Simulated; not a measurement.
Spinel alloy of CdIn2S4 and MgIn2S4 (8 of 8 Cd sites exchanged), 56 atoms

PAW, plane waves. PBEsol relaxation of volume and atoms (shape held) at the single k point (¼, ¼, ¼) without its symmetry partners; single points on the relaxed atoms at the Γ point alone, onto which points of the small cell's zone fold. Arrangement: quasirandom. No spin–orbit coupling unless named.

Relaxed structure:

```
CELL_PARAMETERS angstrom
10.75900 0.00000 0.00000
0.00000 10.75900 0.00000
0.00000 0.00000 10.75900
ATOMIC_POSITIONS crystal
Mg 0.87489 0.37490 0.37487
Mg 0.37485 0.87510 0.37471
Mg 0.37489 0.37543 0.87491
Mg 0.12467 0.12509 0.12476
Mg 0.87477 0.87505 0.87467
Mg 0.62464 0.62502 0.12425
Mg 0.62493 0.12481 0.62442
Mg 0.12480 0.62515 0.62460
In 0.49973 0.00003 0.99970
In 0.74971 0.25010 0.99941
In 0.74977 0.00002 0.24943
In 0.99989 0.49987 0.99948
In 0.24943 0.75026 0.99969
In 0.00016 0.99992 0.49926
In 0.49998 0.49994 0.49976
In 0.24994 0.25015 0.49970
In 0.24984 0.50022 0.24983
In 0.49995 0.25018 0.24965
In 0.74970 0.75019 0.49954
In 0.24980 0.00011 0.74968
In 0.75003 0.49997 0.74950
In 0.99953 0.74957 0.24959
In 0.00006 0.24973 0.74962
In 0.49981 0.75022 0.74958
S 0.50708 0.00744 0.24222
S 0.74265 0.24281 0.24215
S 0.50703 0.24266 0.00693
S 0.74232 0.00741 0.00683
S 0.00705 0.50694 0.24208
S 0.24229 0.74295 0.24248
S 0.00678 0.74243 0.00687
S 0.24243 0.50757 0.00710
S 0.00707 0.00705 0.74192
S 0.24283 0.24287 0.74246
S 0.00728 0.24245 0.50697
S 0.24260 0.00741 0.50701
S 0.25720 0.25742 0.25692
S 0.49256 0.49295 0.25717
S 0.49269 0.25740 0.49231
S 0.25732 0.49281 0.49251
S 0.50725 0.50750 0.74231
S 0.74252 0.74271 0.74218
S 0.50700 0.74257 0.50691
S 0.74245 0.50747 0.50687
S 0.75691 0.75725 0.25676
S 0.99237 0.99250 0.25673
S 0.99249 0.75741 0.49223
S 0.75747 0.99278 0.49209
S 0.75721 0.25727 0.75671
S 0.99271 0.49251 0.75700
S 0.99245 0.25739 0.99228
S 0.75716 0.49271 0.99218
S 0.25709 0.75740 0.75690
S 0.49252 0.99282 0.75708
S 0.49225 0.75748 0.99227
S 0.25714 0.99293 0.99230
```

Problem. What are the mean bond lengths by pair (pairs within 1.2 times the sum of covalent radii, less contacts 15 % beyond the pair's median; cation–cation pairs of compounds aside; long ionic contacts are cut short by that bound)?

Solution. In–S 2.613 ± 0.001 Å (standard deviation, 96 bonds); Mg–S 2.466 ± 0.001 Å (standard deviation, 32 bonds).

Problem. What gap lies between the top filled and the lowest empty level in the single points?

Solution. HSE06 2.77 eV (19 s on NVIDIA GB300).
